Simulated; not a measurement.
## Crystals of one type (Pm-3m): Bulk modulus and equilibrium volume per atom

Energy against volume at fixed shape and fractional coordinates by the named method, from the given cell, third-order Birch-Murnaghan fit where the minimum lies in the range, no spin or spin-orbit, a sheet repeats along a, b. The results are calculated, by an electronic-structure code.

Settings of every row: method r2SCAN; periodic directions 3; potentials PAW; wave cutoff 500 eV.

Limits: cells from prototypes or lists of computed structures, which needn't be the stable phases (all rows); cells and atoms come from relaxations with r2SCAN.

Each row is one crystal in space group Pm-3m (No. 221) with 2 atoms in the cell and the same ratio of atoms; x is the equilibrium volume per atom, y the bulk modulus.

| row | formula | k mesh | smearing width (eV) | equilibrium volume per atom (Å³) | bulk modulus (GPa) |
| --- | --- | --- | --- | --- | --- |
| 1 | MgO | 8x8x8 | 0 | 9.027 | 158.2 |
| 2 | ZnO | 8x8x8 | 0.02 | 9.263 | 187.0 |
| 3 | CaO | 8x8x8 | 0 | 12.231 | 121.8 |
| 4 | SrO | 6x6x6 | 0 | 14.938 | 101.5 |
| 5 | SnO | 6x6x6 | 0.02 | 14.968 | 111.3 |
| 6 | PbO | 6x6x6 | 0.02 | 16.064 | ? |
| 7 | CaSe | 6x6x6 | 0 | 24.009 | 54.9 |
| 8 | BaS | 6x6x6 | 0 | 28.197 | 49.4 |
| 9 | SrTe | 6x6x6 | 0 | 33.924 | 38.2 |
| 10 | BaTe | 6x6x6 | 0 | 38.194 | 34.2 |

Question: what bulk modulus should PbO (row 6) have?

Worked estimate. Within a structure type the bulk modulus often falls roughly as a power of the volume, so take logarithms of both. The shown rows have ln x = 2.200, 2.226, 2.504, 2.704, 2.706, 3.178, 3.339, 3.524, 3.643 and ln y = 5.064, 5.231, 4.802, 4.620, 4.712, 4.006, 3.900, 3.643, 3.532. The means are 2.892 and 4.39; the sums about them are S_xx = 2.388 and S_xy = -2.735, so the exponent is -1.15, and the standard deviation about the line is 7.6 %. Row 6 has ln x = 2.777, so ln y = 4.39 − 1.15 × (2.777 − 2.892) = 4.522 and y = 92.0 GPa.

The calculation gave 107.1 GPa. The line lies 15.1 GPa too low, about 2.1 standard deviations. The line sums up these rows, a set chosen because a line describes it; it is no law, within this structure type or beyond it.

Time and hardware: 50 timed runs behind this (r2SCAN single point; inputs of 2 atoms) took 0.72 to 2.8 s of wall time each (median 1.2 s), on 2 threads of Arm Neoverse V1 or Arm Neoverse V2. Launch command of the longest: `dft run input.yaml --threads 2 --pin off --max-ram 2764MiB --backend cpu --events-out ev --progress --plain --runs-dir out`. The hosts were shared, so the times are rough. The program was a development build.
